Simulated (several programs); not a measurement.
## What each method gives for Zn2SeS (ordering on wurtzite)

Zn2SeS as one 4-atom ordering (P3m1) on the wurtzite lattice, relaxed with r2SCAN in the unnamed code, was computed with several methods. It is trigonal, P3m1 (No. 156); a = 3.903 Å, c = 6.411 Å in the conventional setting, 21.14 Å³ an atom. S has 4 Zn at 2.33–2.37 Å; Se has 4 Zn at 2.42–2.46 Å; Zn has 1 S at 2.33 Å and 3 Se at 2.42 Å; Zn has 3 S at 2.37 Å and 1 Se at 2.46 Å. (Calculated; spin-unpolarised; the phase may be known or hypothetical.)

```
CELL_PARAMETERS angstrom
3.90302 0.00000 0.00000
-1.95151 3.38011 0.00000
0.00000 0.00000 6.41090
ATOMIC_POSITIONS crystal
S 0.66667 0.33333 0.00093
Se 0.33333 0.66667 0.49783
Zn 0.66667 0.33333 0.63684
Zn 0.33333 0.66667 0.11440
```

Gaps and times are for a single point on this cell; volume and bulk modulus come from each method's own relaxation or energy curve at fixed shape, which is too stiff where a cell has free coordinates or axes. Times are rough, from shared hosts (Arm Neoverse V2; Intel Xeon Processor @ 2.50GHz), and each method has its own mesh and cell size. A dagger marks a closed or tiny gap in a crystal that DFT finds insulating: a failure of the method or a wrong SCF state. A double dagger marks a value from a curve with shape and coordinates held. A star marks a curve whose lowest point is an end point. PM6 (MOPAC), PM7 (MOPAC), GFN1-xTB (tblite), GFN2-xTB (tblite) treat a cluster of cells at its zone centre, which samples few k points: where these miss a band edge, the gap comes out too large for that reason alone. Gaps from k meshes are read at a limited set of points (mesh, symmetry points, PBE's band edges), so each method's own least gap may be somewhat smaller. Force fields have no electrons; where one was fitted to this phase, its volume and modulus reflect the fit. xTB and the PM methods were fitted mostly to molecules, and can miss a solid's gap by electronvolts. Minimal bases can be far off for gaps. Times of the plane-wave rungs are withheld (a dash), since they come from other jobs, hosts and meshes; the meshes of hybrids and Hartree-Fock don't converge their gaps to the digits shown. GLLB-SC's gap includes the derivative discontinuity. G0W0 is at finite bands, cutoff and mesh. d marks a direct gap, i an indirect one (no mark: not told apart), a dash a value that wasn't computed or didn't pass its checks.

| method | kind | gap (eV) | own volume (Å³/atom) | bulk modulus (GPa) | atoms computed | processor time |
| --- | --- | --- | --- | --- | --- | --- |
| CdTeZnSeHgS0.sw (LAMMPS) | force field | – | 21.42 | 85‡ | 4 | – |
| light PBE (260 eV, its own mesh) | light plane-wave | 1.58 d | – | – | 4 | 2.5 s |
| GFN1-xTB (tblite) | tight binding | 0.00† | – | – | cluster | – |
| GFN2-xTB (tblite) | tight binding | 2.22 | 23.10*‡ | – | cluster | – |
| PM6 (MOPAC) | semi-empirical | 2.31 | – | – | cluster | – |
| PM7 (MOPAC) | semi-empirical | 2.00 | – | – | cluster | – |
| PBE/SZV (CP2K) | small basis | 1.95 d | 22.01‡ | 74‡ | 4 | – |
| PBE | semilocal | 1.53 d | 21.84 | 62‡ | 4 | – |
| PBE/DZVP (CP2K) | small basis | 1.52 d | 22.03‡ | 60‡ | 4 | – |
| r2SCAN | semilocal | 2.09 d | 21.14 | 71‡ | 4 | – |
| PBE/single zeta (GPAW) | small basis | 1.46 d | – | – | 4 | – |
| GLLB-SC (GPAW) | model potential | 2.68 | – | – | 4 | – |
| PBE+SOC | semilocal | 1.42 d | – | – | 4 | – |
| HSE06 | hybrid | 2.66 d | – | – | 4 | – |
| PBE0 | hybrid | 3.31 d | – | – | 4 | – |
| G0W0@PBE (140 eV screening cutoff) | many-body | 2.66 | – | – | 4 | – |
| G0W0@HSE06 (140 eV screening cutoff) | many-body | 3.20 | – | – | 4 | – |

Against HSE06 (2.66 eV) and with closed or daggered gaps left aside, the nearest gap at the points sampled is that of G0W0@PBE (140 eV screening cutoff) (0.00 eV) and the farthest that of PBE+SOC (-1.24 eV). HSE06 is only a yardstick of convenience, and nearness to it can be luck.

Volumes against r2SCAN's: CdTeZnSeHgS0.sw (LAMMPS) +1.3 %, PBE +3.3 %.

Only the rows marked +SOC include spin-orbit coupling.
